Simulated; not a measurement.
All numbers below come from DFT PBE, scalar-relativistic, plane waves, PAW. All cells share a 420 eV cutoff and Γ-centred k meshes spaced at most about 0.3 Å⁻¹ (about 0.25 or finer for metals, 2π included). No spin polarisation.

Temperature and zero-point effects are left out.

**Question.** Order these relaxed structures of Zn₂SeS by energy, lowest first, with the energy over the lowest of them.
A.

```
Zn Se S
1.0
     1.89018   -5.35039    0.00000
     1.89018    5.35039    0.00000
     0.00000    0.00000    7.47251
Zn Se S
2 1 1
Cartesian
  1.8902 0.0000 5.8670
  1.8902 0.0000 1.6055
  0.0000 0.0000 0.0000
  1.8902 0.0000 3.7363
```

B.

```
Zn Se S
1.0
    -2.79424    2.79424    5.58191
     2.79424   -2.79424    5.58191
     2.79424    2.79424   -5.58191
Zn Se S
4 2 2
Direct
  0.37500 0.39162 0.51662
  0.60838 0.12500 0.98338
  0.87500 0.85838 0.48338
  0.14162 0.62500 0.01662
  0.00000 0.00000 0.00000
  0.75000 0.25000 0.50000
  0.50000 0.50000 0.00000
  0.25000 0.75000 0.50000
```

C.

```
Zn Se S
1.0
     3.96954    0.00000    0.00000
    -1.98477    3.43772    0.00000
     0.00000    0.00000   10.52877
Zn Se S
2 1 1
Direct
  0.33333 0.66667 0.00920
  0.33333 0.66667 0.49304
  0.00000 0.00000 0.53679
  0.00000 0.00000 0.01517
```

**Answer.** B (0 meV/atom), C (245 meV/atom), A (664 meV/atom). Forms: B I-42d; C P3m1; A Cmmm. Counting S or Se atoms around Zn (for each partner element, those within 1.25 times its shortest distance or 1.15 times the sum of covalent radii, where it is the nearest in units of that sum or under 1.3): B has Zn 4; C has Zn 3; A has Zn 3. All come from invented guesses.

No dispersion correction is applied, so the spacing and binding between layers, chains or molecules are poorly described (P3m1, Cmmm), and this can change margins and order among such cells. Cells relaxed within their symmetry can be saddle points. Some candidate types were left out of the draw beforehand, so a known form may be missing.
